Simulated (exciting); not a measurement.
Wanted: the native input for an exciting sodium run.

| Quantity | Value |
| --- | --- |
| Task | optical spectrum |
| Functional | AM05 |
| Potentials or basis | all-electron LAPW+lo, shipped species files, valence relativity iora* |
| rgkmax | 8 |
| k mesh | 9 × 9 × 9, shifted |
| Occupations | methfessel-paxton-2, width 0.136 eV |
| Spin | no spin polarisation |
| outputlevel | normal |
| Top of the spectrum (Ha) | 0.8 Ha |
| Broadening (Ha) | 0.007 Ha |
| gmaxvr (cutoff of density and potential) | 14 1/bohr |
| lmaxapw (and lmaxmat) | 10 |
| lmaxvr | 8 |
| nempty | 36 |
| Valence relativity | iora* |
| epsengy | 1e-05 Ha |
| epspot | 1e-05 Ha |
| maxscl | 60 |
| Muffin-tin radii | Ag 2.3, Au 2.3 bohr |

The system is AgAu.

```
Ag Au
1.0
     0.00000    2.78329    2.78329
     2.78329    0.00000    2.78329
     2.78329    2.78329    0.00000
Ag Au
1 1
Direct
  0.50000 0.50000 0.50000
  0.00000 0.00000 0.00000
```

The cell was built by a generator and needn't be a form met in nature.

The cell isn't the ideal one: volume scaled by 1.25.

One way to write it, as run:

input.xml

```xml
<input>
  <title>AgAu</title>
  <structure speciespath="./" tshift="false">
    <crystal scale="7.4382753726">
      <basevect>0.000000000000 0.707106781190 0.707106781190</basevect>
      <basevect>0.707106781190 0.000000000000 0.707106781190</basevect>
      <basevect>0.707106781190 0.707106781190 0.000000000000</basevect>
    </crystal>
    <species speciesfile="Ag.xml" rmt="2.3">
      <atom coord="0.500000000000 0.500000000000 0.500000000000"/>
    </species>
    <species speciesfile="Au.xml" rmt="2.3">
      <atom coord="0.000000000000 0.000000000000 0.000000000000"/>
    </species>
  </structure>
  <groundstate do="fromscratch" ngridk="9 9 9" rgkmax="8" gmaxvr="14" lmaxapw="10" lmaxmat="10" lmaxvr="8" stype="Methfessel-Paxton 2" swidth="0.00499791" nempty="36" ValenceRelativity="iora*" epsengy="1e-05" epspot="1e-05" maxscl="60" outputlevel="normal" vkloff="0.5 0.5 0.5">
    <libxc exchange="XC_GGA_X_AM05" correlation="XC_GGA_C_AM05"/>
  </groundstate>
  <properties>
    <momentummatrix/>
    <dielmat intraband="false" wmax="0.8" wgrid="200" swidth="0.007" tevout="true">
      <epscomp>1 1</epscomp>
      <epscomp>2 2</epscomp>
      <epscomp>3 3</epscomp>
    </dielmat>
  </properties>
</input>
```

Potentials or basis: all-electron LAPW+lo, shipped species files, valence relativity iora*.

Run with:

```sh
$ OMP_NUM_THREADS=1 exciting_smp
```

It gave:

The all electrons inside the program's atomic spheres are Ag 45.20; Au 76.76 (radii Ag 2.3, Au 2.3 bohr) and the density of states at the Fermi level is 0.23 states/eV per cell.

Caveat: the intraband (Drude) term of the metal is left out; spectra need much finer meshes, so this one isn't converged; independent-particle spectra lack excitons.

It took 4.8 min on 1 thread of Arm Neoverse V1 (shared host), peak memory 0.45 GiB.
